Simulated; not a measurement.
Calculated ¹¹⁵In NMR of the central transition for InP under strain

Cell: an entry of the Crystallography Open Database (COD), relaxed with PBE at fixed cell and then changed (z compressed by 1 %, ions relaxed).

```xyz
2
Lattice="0.0000 2.9343 2.9050 2.9343 0.0000 2.9050 2.9343 2.9343 0.0000" Properties=species:S:1:pos:R:3 pbc="T T T"
In    0.0000    0.0000    0.0000
P     1.4672    1.4672    1.4525
```

Sites (sets of like atoms) are named by element and the number of their first atom in this list.

All values are calculated (DFT, PBE, plane waves and PAW, scalar-relativistic, 420 eV cutoff, Γ-centred 13×13×13 k-points, Fermi–Dirac smearing 0.02 eV), not measured.

¹¹⁵In has I = 9/2 and Q = 772.0 mb (Pyykkö 2018); at 35.2 T its Larmor frequency is ν₀ = 330.4 MHz (from the bare nuclear moment; shielding lowers the observed one by a per cent or two). Only the quadrupole interaction is simulated: positions count from each site's isotropic chemical shift, and J coupling is left out, as are shift anisotropy and dipolar coupling, which fast spinning averages.

**Question.** Give C_Q, η, the quadrupolar product P_Q = |C_Q|(1 + η²/3)^½, the second-order isotropic shift and the breadth of the pattern (fast magic-angle spinning) for each In site.

**Answer.** 

| site | first shell | C_Q (MHz) | η | P_Q (MHz) | δ_QIS (ppm) | breadth (kHz) |
| --- | --- | --- | --- | --- | --- | --- |
| In | 4 P at 2.53 Å | 7.45 | 0.00 | 7.45 | -0.706 | 0.500 |

δ_QIS = −(ν_Q²/30ν₀²)[I(I+1) − 3/4](1 + η²/3) × 10⁶ ppm with ν_Q = 3|C_Q|/[2I(2I−1)]; it falls as 1/B₀² in ppm, and the breadth as 1/B₀ in kHz.

An axis of threefold or higher order runs through In, so V_zz lies along it and η is zero.

Without spin–orbit coupling (the program notes it for In) the gradients can shift by some per cent, and by up to a factor of two, as the program warns.

The relaxation (1 step) took 19 s of wall time (16 s of CPU time) and 0.56 GiB at its peak, on 1 thread of Intel Xeon Platinum 8488C (Sapphire Rapids) (x86_64; 16 cores open to the job, memory cap 3.0 GiB, no GPU), a shared host with a load of 0.4 a core.
